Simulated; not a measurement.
# PaAs (rocksalt): other levels of theory at one geometry

The task here is to estimate one member of a computed series from the others.

Method: DFT at several levels, plane waves, PAW.

**The starting structure**

The structure is cubic, space group Fm-3m (No. 225). The conventional cell has a = 5.789 Å, b = 5.789 Å, c = 5.789 Å, α = 90.00°, β = 90.00°, γ = 90.00°. Around Pa (site symmetry m-3m) lie 6 As at 2.89 Å. As (site symmetry m-3m) is surrounded by 6 Pa at 2.89 Å.

Structure file:

```cif
data_structure
_symmetry_space_group_name_H-M 'P 1'
_symmetry_Int_Tables_number 1
_cell_length_a 4.0932
_cell_length_b 4.0932
_cell_length_c 4.0932
_cell_angle_alpha 60.000
_cell_angle_beta 60.000
_cell_angle_gamma 60.000
_cell_volume 48.49
loop_
_atom_site_label
_atom_site_type_symbol
_atom_site_fract_x
_atom_site_fract_y
_atom_site_fract_z
_atom_site_occupancy
Pa1 Pa 0.50000 0.50000 0.50000 1
As1 As 0.00000 0.00000 0.00000 1
```

An earlier run at PBE left this cell at 24.246 Å³/atom and 0.03 GPa (10×10×10 mesh), no gap, no moment left.

Levels to run: PBE+SOC, moments along [001]; r²SCAN; PBEsol; LDA. Hardware: 2 threads of an x86-64 CPU, shared host.

The first run:

input.yaml reads:

```yaml
crystal:
  lattice:
    - [0.0, 2.894307881, 2.894307881]
    - [2.894307881, 0.0, 2.894307881]
    - [2.894307881, 2.894307881, 0.0]
  atoms:
    - { symbol: Pa, position: [0.5, 0.5, 0.5], spin: 2.0, spin_axis: [0.0, 0.0, 1.0] }
    - { symbol: As, position: [0.0, 0.0, 0.0] }
basis:
  ecutwfc: 420
  ecutrho_ratio: 4
kpoints:
  mp_grid: { grid: [10, 10, 10] }
hamiltonian:
  xc: pbe
scf:
  occupations: { method: gaussian, width: 0.05 }
output:
  forces: true
  stress: true
  eigenvalues: true
  populations: true
  hubbard: { sites: [{ species: Pa, l: f }] }
  dos: { projected: true, de: 0.02 }
magnetization:
  noncollinear: true
  spin_orbit: true
```

Steps of the session up to this table: PBE+SOC, moments along [001]; r²SCAN; PBEsol; LDA.

One table of the session follows, with a row left open; its other results are not shown here.

```
                       level  pressure (GPa)
                         PBE             0.0
                         LDA            -6.1
                      PBEsol            -4.1
PBE+SOC, moments along [001]               ?
                      r²SCAN            -0.4
```

**Question.** Estimate the row for PBE+SOC, moments along [001].

**Answer.** pressure (GPa): 0.2. In the column «pressure (GPa)» it is the highest.

Total energies of different levels have different zeros and can't be compared.

To keep in mind: Warnings in the runs' records: seeded moment not kept, stress scf threshold loose, stability check not made.

Run times: 5 timed runs behind this (inputs of 2 atoms) took 4.9 s to 1.7 min of wall time each (median 16 s), on 2 threads of Arm Neoverse V1. Of these: PBEsol single point, 4.9 s; LDA single point, 5.1 s; r2SCAN single point, 21 s; PBE single point with spin-orbit coupling, 1.7 min. Launch command: `dft run input.yaml --threads 2 --pin off --max-ram 3072MiB --backend cpu --events-out ev --progress --plain --runs-dir out`. This isn't a like-for-like benchmark. The machines were shared with other jobs. The program was a development build.
